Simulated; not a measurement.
Theory: DFT PBE, scalar-relativistic, plane waves, PAW. All cells share a 420 eV cutoff and Γ-centred k meshes spaced at most about 0.3 Å⁻¹ (about 0.25 or finer for metals, 2π included). No spin polarisation.

Temperature and zero-point effects are left out.

Two forms of Cd2P were relaxed alike.

A.

```cif
data_structure
_symmetry_space_group_name_H-M 'Fm-3m'
_symmetry_Int_Tables_number 225
_cell_length_a 6.5625
_cell_length_b 6.5625
_cell_length_c 6.5625
_cell_angle_alpha 90.000
_cell_angle_beta 90.000
_cell_angle_gamma 90.000
_cell_volume 282.62
loop_
_atom_site_label
_atom_site_type_symbol
_atom_site_symmetry_multiplicity
_atom_site_Wyckoff_symbol
_atom_site_fract_x
_atom_site_fract_y
_atom_site_fract_z
_atom_site_occupancy
Cd1 Cd 8 c 0.25000 0.75000 0.75000 1
P1 P 4 b 0.50000 0.00000 0.00000 1
```

B.

```cif
data_structure
_symmetry_space_group_name_H-M 'I4/mcm'
_symmetry_Int_Tables_number 140
_cell_length_a 7.0013
_cell_length_b 7.0013
_cell_length_c 5.1925
_cell_angle_alpha 90.000
_cell_angle_beta 90.000
_cell_angle_gamma 90.000
_cell_volume 254.53
loop_
_atom_site_label
_atom_site_type_symbol
_atom_site_symmetry_multiplicity
_atom_site_Wyckoff_symbol
_atom_site_fract_x
_atom_site_fract_y
_atom_site_fract_z
_atom_site_occupancy
Cd1 Cd 8 h 0.15017 0.65017 0.50000 1
P1 P 4 a 0.00000 0.00000 0.75000 1
```

Question: Which is lower in energy, and by how much?

Answer: A is lower, by 99 meV/atom. A has the anti-fluorite type, space group Fm-3m (No. 225), 23.6 Å³/atom and no gap on its mesh; B has space group I4/mcm (No. 140), 21.2 Å³/atom and no gap. Counting P atoms around Cd (those within 1.25 times the shortest such distance or 1.15 times the sum of covalent radii; the shortest distance is added where it is long for a bond), A has Cd 4 and B has Cd 4 from 3.0 Å. The lower one is the more open, so pressure narrows the difference. Even the lower one lies +0.12 eV/atom against the reference forms of the elements (uncorrected), so neither is stable at this level. In A, Cd is surrounded by 4 P at 2.84 Å and 6 Cd at 3.28 Å; P has 8 Cd at 2.84 Å. In B, around Cd lie 4 P at 2.96 Å, 1 Cd at 2.97 Å, 6 Cd at 3.26–3.34 Å and 4 Cd at 3.77 Å; around P lie 2 P at 2.60 Å and 8 Cd at 2.96 Å. Both come from invented guesses. The lowest form computed isn't among them: it has space group R-3m (No. 166), 23.0 Å³/atom and lies 35 meV/atom below the best shown.

In Fm-3m an odd number of electrons in the primitive cell allows no gap without spin; a larger cell or a magnetic state could open one. Cells relaxed within their symmetry can be saddle points. Some structure types and database cells were kept out of the candidates from the start, so a known form may be missing.
